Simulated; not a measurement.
Level of theory: DFT PBE, scalar-relativistic, plane waves, PAW. All cells share a 420 eV cutoff and Γ-centred k meshes spaced about 0.3 Å⁻¹ or finer (0.25 for metals, 2π included). No spin polarisation.

These are static total energies at zero pressure.

Two forms of Nb2AlB5 were relaxed alike.

1.

```yaml
crystal:
  lattice:
    - [3.10908, 0.00000, 0.00000]
    - [-1.55454, 2.69255, 0.00000]
    - [0.00000, 0.00000, 9.46029]
  atoms:
    - { symbol: Al, position: [0.00000, 0.00000, 0.98111] }
    - { symbol: Nb, position: [0.00000, 0.00000, 0.69498] }
    - { symbol: Nb, position: [0.00000, 0.00000, 0.34315] }
    - { symbol: B, position: [0.33333, 0.66667, 0.15707] }
    - { symbol: B, position: [0.66667, 0.33333, 0.16078] }
    - { symbol: B, position: [0.33333, 0.66667, 0.51665] }
    - { symbol: B, position: [0.66667, 0.33333, 0.52036] }
    - { symbol: B, position: [0.33333, 0.66667, 0.84490] }
```

2.

```yaml
crystal:
  lattice:
    - [1.65916, -14.94446, 0.00000]
    - [1.65916, 14.94446, 0.00000]
    - [0.00000, 0.00000, 3.08485]
  atoms:
    - { symbol: Al, position: [0.54368, 0.45632, 0.75000] }
    - { symbol: Al, position: [0.45632, 0.54368, 0.25000] }
    - { symbol: Nb, position: [0.36764, 0.63236, 0.75000] }
    - { symbol: Nb, position: [0.63236, 0.36764, 0.25000] }
    - { symbol: Nb, position: [0.28141, 0.71859, 0.25000] }
    - { symbol: Nb, position: [0.71859, 0.28141, 0.75000] }
    - { symbol: B, position: [0.01409, 0.98591, 0.25000] }
    - { symbol: B, position: [0.07192, 0.92808, 0.25000] }
    - { symbol: B, position: [0.10117, 0.89883, 0.75000] }
    - { symbol: B, position: [0.16203, 0.83797, 0.75000] }
    - { symbol: B, position: [0.19433, 0.80567, 0.25000] }
    - { symbol: B, position: [0.89883, 0.10117, 0.25000] }
    - { symbol: B, position: [0.83797, 0.16203, 0.25000] }
    - { symbol: B, position: [0.98591, 0.01409, 0.75000] }
    - { symbol: B, position: [0.92808, 0.07192, 0.75000] }
    - { symbol: B, position: [0.80567, 0.19433, 0.75000] }
```

Task: Which is lower in energy, and by how much?

Result: Cell 2 is lower, by 148 meV/atom. Cell 1 has space group P3m1 (No. 156), 9.9 Å³/atom and no gap on its mesh; cell 2 has space group Cmcm (No. 63), 9.6 Å³/atom and no gap. Counting B atoms around Al and Nb (those within 1.25 times the shortest such distance or 1.15 times the sum of covalent radii, 1.27 where that leaves under three; a plus sign parts nearer from farther groups; a slash parts the counts of unlike sites), cell 1 has Nb 9/12, Al 3+6 and cell 2 has Nb 6+1/12, Al 12. Cell 1 holds B–B nets (shortest 1.80 Å); cell 2 holds B–B chains (shortest 1.73 Å). The denser one is the lower, and pressure would at first widen the difference. Both come from trial cells of a structure search.

Trial moments fell under 0.15 μB along the way in P3m1 and Cmcm; another start might hold them. With atoms moved at random, cell 2 came back. Cell 1 had no clear such test and can be a saddle point.

Wall time of the runs with 8 to 16 atoms in the input, where recorded: PBE single point (2 runs), 5.9 to 54 s each; PBE cell relaxation (2 runs), 30 s to 6.5 min each. They ran on one thread of Intel Xeon 6975P-C (Granite Rapids). Launch command: `dft run input.yaml --threads 1 --pin off --max-ram 2560MiB --backend cpu --events-out ev --progress --plain --runs-dir out`. Each time covers all that its run computed. The hosts were shared with other jobs. The program was a development build.
